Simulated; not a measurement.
A trial cell of Ga₂AsN, before relaxation:

```cif
data_structure
_symmetry_space_group_name_H-M 'P-4m2'
_symmetry_Int_Tables_number 115
_cell_length_a 3.6934
_cell_length_b 3.6934
_cell_length_c 5.2233
_cell_angle_alpha 90.000
_cell_angle_beta 90.000
_cell_angle_gamma 90.000
_cell_volume 71.25
loop_
_atom_site_label
_atom_site_type_symbol
_atom_site_symmetry_multiplicity
_atom_site_Wyckoff_symbol
_atom_site_fract_x
_atom_site_fract_y
_atom_site_fract_z
_atom_site_occupancy
Ga1 Ga 2 g 0.00000 0.50000 0.25000 1
As1 As 1 c 0.50000 0.50000 0.50000 1
N1 N 1 a 0.00000 0.00000 0.00000 1
```

Computed with DFT PBE, scalar-relativistic, plane waves, PAW. Cutoff 420 eV, Gaussian smearing, Γ-centred meshes. Cell and atoms relax first on a coarse mesh and then on a finer one. In between, the cell is made exact in the group found at 0.06 Å. In metals the finer mesh still leaves noise of several meV/atom or more. The steps can't lower the symmetry of their start. No spin polarisation.

A guess keeps its type if space group and coordination stay and the shape of the cell changes little (axis ratios within about 15 %, angles within 6°); the volume may change.

**Question.** Will the relaxed cell still be of the starting type?

**Answer.** It keeps its type. The symmetry stays P-4m2 (No. 115). The volume per atom shrinks by 4.1 %, from 17.8 to 17.1 Å³. The shortest distance goes from 2.26 Å (Ga–As and Ga–N) to 2.09 Å (Ga–N). The ratio c/a of the conventional cell changes by a factor of 1.00. Counting neighbours within 15 % of an atom's shortest distance, the start has As 4, Ga 4, N 4 and the end As 4, Ga 4, N 4.

Formation energies are uncorrected and refer to the elements' standard structures at the same level (N₂ as a molecule).

**Question.** At what energy does it end?

**Answer.** −0.08 eV/atom. It lies below the elements, which doesn't yet make it stable against other compounds or structures.

The last run used a 12×12×10 mesh (in the run's order of axes) for its 4-atom cell and Gaussian smearing of 0.10 eV. The reference form of As is held partly by dispersion forces, which this level lacks. A structure relaxed within its symmetry needn't be a true minimum.

Wall-clock times with 4 atoms in the input, where recorded: PBE single point, 4.1 s; PBE cell relaxation (2 runs), 25 to 68 s each. They ran on one thread of Intel Xeon Platinum 8488C (Sapphire Rapids). Launch command: `dft run input.yaml --threads 1 --pin off --max-ram 2560MiB --backend cpu --events-out ev --progress --plain --runs-dir out`. This isn't a like-for-like benchmark. The hosts were shared, and the program was a development build.
